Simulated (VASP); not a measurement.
ZrCu:

```xyz
2
Lattice="0.0000 2.5109 2.6992 2.4731 0.0000 2.6992 2.4731 2.5109 0.0000" Properties=species:S:1:pos:R:3 pbc="T T T"
Zr    2.4731    2.5109    2.6992
Cu    0.0000    0.0000    0.0000
```

The cell was built by a generator and needn't be a form met in nature.

| Property | Result |
| --- | --- |
| Program | VASP 6.6.1 |
| Task | relaxation of cell and atoms |
| Functional | RPBE |
| Potentials or basis | VASP PAW PBE potentials, release 64 (Zr_sv, Cu) |
| Cutoff | 600 eV |
| k mesh | 9 × 9 × 9 |
| Occupations | methfessel-paxton, width 0.1 eV |
| Spin | no spin polarisation |

At the start: pressure 24.6 GPa; volume 16.76 Å³/atom.

How do energy, volume and symmetry change on relaxing?

Over 13 steps the energy falls by 255.1 meV/atom and the volume is 19.91 Å³/atom (+18.8 %); space group Fm-3m (No. 225, to 0.05 Å).

The path:
| step | energy change (eV) | largest force (eV/Å) | pressure (GPa) | volume (Å³) |
| --- | --- | --- | --- | --- |
| 1 | 0.0000 | 0.0000 | 24.64 | 33.52 |
| 2 | -0.1689 | 0.0000 | -11.70 | 47.52 |
| 3 | -0.4976 | 0.0000 | -0.98 | 40.27 |
| 4 | -0.4978 | 0.0000 | -0.66 | 40.12 |
| 5 | -0.5095 | 0.0000 | 0.18 | 39.74 |
| 6 | -0.5100 | 0.0000 | 0.39 | 39.65 |
| 7 | -0.5100 | 0.0000 | 0.48 | 39.64 |
| 8 | -0.5101 | 0.0000 | -0.39 | 39.93 |
| 9 | -0.5103 | 0.0000 | 0.12 | 39.80 |
| 10 | -0.5103 | 0.0000 | -0.38 | 39.83 |
| 11 | -0.5103 | 0.0000 | 0.20 | 39.81 |
| 12 | -0.5103 | 0.0000 | -0.09 | 39.82 |
| 13 | -0.5103 | 0.0000 | 0.01 | 39.82 |

Final structure:
```
CELL_PARAMETERS angstrom
0.00000 2.70979 2.71092
2.71012 0.00000 2.71092
2.71012 2.70979 0.00000
ATOMIC_POSITIONS crystal
Zr 0.50000 0.50000 0.50000
Cu 0.00000 0.00000 0.00000
```

Caveat: the volume moved by over 15 % at a fixed basis, so the end points are rough; the PAW data sets were made with another functional, which shifts forces and pressure a little.

The RPBE cell relaxation behind this (2 atoms in its input) needed 15 min of wall time on one MPI rank of AMD EPYC 9R45 (Zen 5). Command: `mpirun -np 1 vasp_std > vasp.out`. The host was shared with other jobs, which can slow a run.
